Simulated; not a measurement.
Computed with DFT PBE, scalar-relativistic, plane waves, PAW. All cells share a 420 eV cutoff and Γ-centred k meshes spaced at most about 0.3 Å⁻¹ (about 0.25 or finer for metals, 2π included). No spin polarisation.

These are static total energies at zero pressure.

Question: Which of these relaxed structures of ZnCd2TeO2 is the lowest in energy?
A.

```
CELL_PARAMETERS angstrom
3.60353 0.00000 0.00000
-1.80176 3.12075 0.00000
0.00000 0.00000 9.60702
ATOMIC_POSITIONS crystal
Zn 0.00000 0.00000 0.00000
Cd 0.66667 0.33333 0.19795
Cd 0.33333 0.66667 0.80205
Te 0.00000 0.00000 0.50000
O 0.66667 0.33333 0.61301
O 0.33333 0.66667 0.38699
```

B.

```
CELL_PARAMETERS angstrom
3.26047 0.00000 0.00000
0.00000 3.26047 0.00000
0.00000 0.00000 11.00376
ATOMIC_POSITIONS crystal
Zn 0.00000 0.00000 0.50000
Cd 0.50000 0.50000 0.73314
Cd 0.50000 0.50000 0.26686
Te 0.50000 0.50000 0.00000
O 0.00000 0.00000 0.67236
O 0.00000 0.00000 0.32764
```

C.

```
CELL_PARAMETERS angstrom
0.00000 5.37739 5.37739
5.37739 0.00000 5.37739
5.37739 5.37739 0.00000
ATOMIC_POSITIONS crystal
Zn 0.00000 0.00000 0.00000
Zn 0.25000 0.25000 0.25000
Cd 0.12500 0.12500 0.12500
Cd 0.12500 0.12500 0.62500
Cd 0.12500 0.62500 0.12500
Cd 0.62500 0.12500 0.12500
Te 0.75000 0.75000 0.75000
Te 0.50000 0.50000 0.50000
O 0.62500 0.62500 0.62500
O 0.62500 0.62500 0.12500
O 0.62500 0.12500 0.62500
O 0.12500 0.62500 0.62500
```

D.

```
CELL_PARAMETERS angstrom
5.20868 0.00000 0.00000
0.00000 5.20868 0.00000
0.00000 0.00000 5.23178
ATOMIC_POSITIONS crystal
Zn 0.00000 0.00000 0.00000
Cd 0.50000 0.00000 0.00000
Cd 0.00000 0.50000 0.00000
Te 0.00000 0.00000 0.50000
O 0.50000 0.50000 0.86245
O 0.50000 0.50000 0.13755
```

Answer: B. The next of these, A, lies 0.39 eV/atom higher. Forms: B P4/mmm; A P-3m1; D P4/mmm; C Fd-3m. D holds O–O pairs (shortest 1.44 Å, as in peroxide) (bonds between like non-metal atoms; other contacts aren't counted). All come from invented guesses.

Spin–orbit coupling, which can matter for Te, is left out. Cells relaxed within their symmetry can be saddle points. Some types were kept out of the candidates beforehand, so the set may lack a known form.
